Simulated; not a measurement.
The structure comes from a relaxation in the same program, started in the fluorite type, and has space group Fm-3m. Whether it is a known phase or the ground state wasn't checked.

ReSe2: DFT, PBE, PAW with the program's default frozen-core files, scalar-relativistic.

Command: `dft run input.yaml --threads 1 --pin off --max-ram 3072MiB --backend cpu --events-out ev --progress --plain --runs-dir out` The run took 21 s on 1 thread of Intel(R) Xeon(R) Platinum 8559C (Emerald Rapids) (shared host), peak memory 0.51 GiB.

```yaml
crystal:
  lattice:
    - [0.0, 3.0428812163, 3.0428812163]
    - [3.0428812163, 0.0, 3.0428812163]
    - [3.0428812163, 3.0428812163, 0.0]
  atoms:
    - { symbol: Re, position: [0.0, 0.0, 0.0] }
    - { symbol: Se, position: [0.25, 0.25, 0.25] }
    - { symbol: Se, position: [0.75, 0.75, 0.75] }
kpoints:
  mp_grid: { grid: [10, 10, 10] }
  band_path:
    path:
      - [0.0, 0.0, 0.0]
      - [0.5, 0.0, 0.5]
      - [0.625, 0.25, 0.625]
      - [0.375, 0.375, 0.75]
      - [0.0, 0.0, 0.0]
      - [0.5, 0.5, 0.5]
      - [0.5, 0.25, 0.75]
      - [0.5, 0.0, 0.5]
    npoints: 14
scf:
  occupations: { method: fermi_dirac, width: 0.03 }
hamiltonian:
  xc: pbe
  pseudopotentials: { kind: paw }
output:
  forces: true
  stress: true
  eigenvalues: true
  efg: { contact_densities: true }
  populations: true
  bader: true
  dos: { projected: true, de: 0.2, e_range: [-14, 8] }
  write_density: true
  write_potential: true
  elf: true
  volumetric_format: npy
```

Output:

```
Re: output.efg is read without spin–orbit coupling, which moves field gradients at and beside such atoms by some per cent and up to a factor of two; PAW files take it under magnetization.noncollinear and magnetization.spin_orbit
Engine: dft
Pseudopotentials: kind: paw
Pseudopotential: Re, paw, valence charge 15, recommended cutoff 420 eV (normal)
Pseudopotential: Se, paw, valence charge 16, recommended cutoff 420 eV (normal)
Functional definition: PBE
  parameter kappa = 0.804
  parameter beta = 0.06672455060314922
  exchange = pbe_x(kappa = kappa, mu = beta*pi^2/3)
  correlation = pbe_c(beta = beta)
Crystal: 3 atoms, lattice volume = 56.349 Å³
Basis set: ecut = 420 eV, 1067 PW (Γ), exchange–correlation on 60×60×60 points (8 copies of the dense FFT grid, shifted against one another)
Bands: 29, of which v1, the nominal top of the filled ones, is band 24 counted from 1 (23 counted from 0)
Symmetry: 48 space group operations
Space group: Fm-3m (ITA 225), of the structure as read, at distance tolerance 3.8e-5 Å
k-points: 47 of 1000
Non-local potential: Re, projectors of the file, l = 0: 3, l = 1: 2, l = 2: 2, l = 3: 1
Non-local potential: Se, projectors of the file, l = 0: 2, l = 1: 2, l = 2: 3, l = 3: 1
PAW form: soft (Blöchl's): semilocal exchange-correlation on the pseudo side does not see the compensation charge
PAW one-centre angular grid: Re, 590 points (default); XC on 64 Gauss nodes
PAW one-centre angular grid: Se, 590 points (default); XC on 64 Gauss nodes
Initial density: superposition of atomic densities (neutral atoms: chi_scale 0, normalization atom), corrected by the library's trained network
Initial wavefunctions: pseudopotential atomic-orbital guess
Functional: x = pbe(κ = 0.804, μ = 0.2195149727645171), c = pbe(β = 0.06672455060314922)
SCF iter   1: F=—  HF=-21805.675386 eV  |F-HF|=—  |Δ(HF+E_count)|=         —  Δρ=5.26e-3  dr2=8.33e-3  ethr=1.77e-3  ⟨swp⟩=5.9  Hψ=5312  notcnv=0
preconditioner: auto → LDOS  [metal: Δε(μ)=0.025 eV  Ē_g=9.273 eV  σ=0.030 eV  W_gap=0.20  n_scr=14 (ndim 8)  ℏωp=21.6 eV  f_vac=0.054  D(μ)=2.54/eV (n_scr^D=14)  β→1.0]
SCF iter   2: F=—  HF=-21805.677756 eV  |F-HF|=—  |Δ(HF+E_count)|=   2.37e-3  Δρ=8.40e-4  dr2=5.63e-4  ethr=1.77e-5  ⟨swp⟩=2.0  Hψ=2397  notcnv=0  defer=47
SCF iter   3: F=—  HF=-21805.677756 eV  |F-HF|=—  |Δ(HF+E_count)|=   7.29e-7  Δρ=2.82e-4  dr2=1.76e-5  ethr=1.20e-6  ⟨swp⟩=2.0  Hψ=2375  notcnv=0  defer=47
SCF iter   4: F=—  HF=-21805.677756 eV  |F-HF|=—  |Δ(HF+E_count)|=   6.61e-8  Δρ=8.41e-5  dr2=2.63e-6  ethr=3.75e-8  ⟨swp⟩=2.0  Hψ=2375  notcnv=0  defer=47
SCF iter   5: F=—  HF=-21805.677753 eV  |F-HF|=—  |Δ(HF+E_count)|=   3.03e-6  Δρ=2.96e-5  dr2=8.07e-7  ethr=5.60e-9  ⟨swp⟩=2.0  Hψ=2367  notcnv=0  defer=47
SCF iter   6: F=-21805.677753 eV  HF=-21805.677753 eV  |F-HF|=5.38e-10  |Δ(HF+E_count)|=   7.23e-9  Δρ=5.70e-6  dr2=1.39e-8  ethr=2.13e-10  ⟨swp⟩=10.7  Hψ=9125  notcnv=0
SCF 1 converged in 6 iterations: F = -21805.677753 eV  dr2 = 1.39e-8
  greatest PAW one-centre occupation: 1.000 electrons in one spin orbital (limit 2), on the Se atom at site 2 (counted from 0), in its partial waves of l = 2
NSCF: frozen V_eff on 99 k-points
SCF converged after 6 iterations
Free energy (F): -21805.677753 eV
Harris-Foulkes:  -21805.677753 eV  (|F-HF|=5.38e-10)
Internal energy: -21805.670160 eV  (E = F + TS)
E sigma→0 (E₀):  -21805.673956 eV
Entropy (-TS):   -0.007593 eV (-2.531 meV/atom)
Fermi energy:    14.288822 eV
--- Per-component energies (eV) ---
  E_band       = -803.664542
  E_kinetic    = 777.042294
  E_local      = -5328.641259  (includes V_loc(G=0)·N_el)
  E_nonlocal   = -1136.802392
  E_hartree    = 2547.070105
  E_xc         = -611.377393
  E_vxc        = -499.537450  (∫ρ·V_xc dr)
  E_paw        = -12484.479648  (= ΣΔE_a)
  E_vpaw       = 290.133714  (= ΣTr[D̂ρ^β])
  E_aug_tail   = -0.001190  (compensation charges beyond the density's cutoff)
  E_ewald      = -5568.480676
  E_smearing   = -0.007593  (= −TS)
  E_closure    = 0.000000  (closes the sum)
  Σ components = -21805.677753   (vs F -21805.677753, Δ=0.00e0)
--- Forces (eV/Å), atoms counted from 1 ---
  atom   1  Re    -0.00000000     0.00000000     0.00000000
  atom   2  Se    -0.00000000     0.00000000     0.00000000
  atom   3  Se    -0.00000000     0.00000000     0.00000000
  max |Σ_I F_I| component: 1.85e-17 eV/Å
--- Stress (GPa, compression-positive) ---
        0.031929      -0.000000       0.000000
        0.000000       0.031929       0.000000
       -0.000000       0.000000       0.031929
  P = ⅓ Tr σ = 0.0319 GPa (0.319 kbar)
--- PAW observables at the nuclei: V_zz in 10²¹ V/m², potentials from the cell's mean, atoms counted from 1 ---
  atom   1  Re V_zz =    +0.000000   η = 0.0000   by run symmetry: forbidden
            electrostatic potential = -15129.881629 V   contact ρ = 9543376.890195 e/Å³
  atom   2  Se V_zz =    +0.000000   η = 0.0000   by run symmetry: forbidden
            electrostatic potential = -4716.650786 V   contact ρ = 262891.654124 e/Å³
  atom   3  Se V_zz =    +0.000000   η = 0.0000   by run symmetry: forbidden
            electrostatic potential = -4716.650786 V   contact ρ = 262891.654124 e/Å³
--- Band table (eV; the first three rows and the last of 47) ---
  k-point 0: bands = ["-65.2273", "-33.9867", "-33.9867", "-33.9847", "-33.9847", "-33.9847", "-33.9776", "-33.9776", "-33.9776", "-33.9701", "-33.9701", "-27.1445", "-27.1445", "-27.1445", "-1.5461", "3.0657", "8.3368", "8.3368", "8.3368", "13.1443", "13.1443", "14.0531", "14.0531", "14.0531", "18.3734", "18.3734", "18.3734", "18.7476", "18.7476"]
  k-point 1: bands = ["-65.2273", "-33.9863", "-33.9863", "-33.9845", "-33.9845", "-33.9843", "-33.9778", "-33.9778", "-33.9778", "-33.9705", "-33.9705", "-27.1460", "-27.1448", "-27.1448", "-1.4465", "2.8572", "8.4090", "8.4090", "8.6560", "12.7392", "12.7392", "13.4915", "14.3489", "14.3489", "17.1937", "17.9161", "17.9161", "19.2112", "19.4041"]
  k-point 2: bands = ["-65.2273", "-33.9852", "-33.9852", "-33.9839", "-33.9839", "-33.9834", "-33.9783", "-33.9782", "-33.9782", "-33.9717", "-33.9717", "-27.1498", "-27.1454", "-27.1454", "-1.1589", "2.3594", "8.6105", "8.6105", "9.4315", "12.1489", "12.1489", "12.3113", "14.4901", "14.4901", "16.1884", "17.6962", "17.6962", "19.7808", "20.3571"]
  k-point 46: bands = ["-65.2272", "-33.9839", "-33.9827", "-33.9822", "-33.9817", "-33.9809", "-33.9806", "-33.9792", "-33.9783", "-33.9747", "-33.9729", "-27.1567", "-27.1537", "-27.1504", "0.6282", "0.8958", "7.0337", "8.0390", "10.1079", "10.9672", "11.8602", "13.6610", "14.3215", "15.5191", "15.8104", "16.3414", "18.6207", "19.5329", "21.2565"]
--- Löwdin populations: 3 sites ---
  site symbol       q [e]
     0     Re     14.7906
     1     Se     15.9803
     2     Se     15.9803
  spilling = 0.005292 (of n_electrons = 47.000000)
--- Bader charges: 3 sites ---
  site symbol  charge [e]  shift [e]
     0     Re      0.6480     0.0016
     1     Se     -0.3240     0.0008
     2     Se     -0.3240     0.0008
  estimated error of the sums over rays = 2.7e-4 e
```

populations.tsv:

```
# site	symbol	l	j	q
# orbitals = lowdin
# n_electrons = 47.000000
# spilling = 0.005292
0	Re	0_5S	-	1.979719
0	Re	0_6S	-	0.681468
0	Re	1_5P	-	5.995490
0	Re	2_5D	-	6.133955
1	Se	0_4S	-	1.831344
1	Se	1_4P	-	4.149146
1	Se	2_3D	-	9.999824
2	Se	0_4S	-	1.831344
2	Se	1_4P	-	4.149146
2	Se	2_3D	-	9.999824
```

bader_charges.tsv:

```
# site	symbol	x_ang	y_ang	z_ang	partial_charge_e	electrons	volume_ang3	relative_density_drop	shared_charge_e	partial_wave_shift_e
# quadrature_error_electrons = 2.7e-4
0	Re	0.0000	0.0000	0.0000	0.64804	74.35196	17.08	-	0.64804	0.00159
1	Se	1.5214	1.5214	1.5214	-0.32402	34.32402	19.64	-	-0.32402	0.00079
2	Se	4.5643	4.5643	4.5643	-0.32402	34.32402	19.64	-	-0.32402	0.00079
```

Spin polarisation is left out, and whether a magnetic state lies lower isn't shown here.
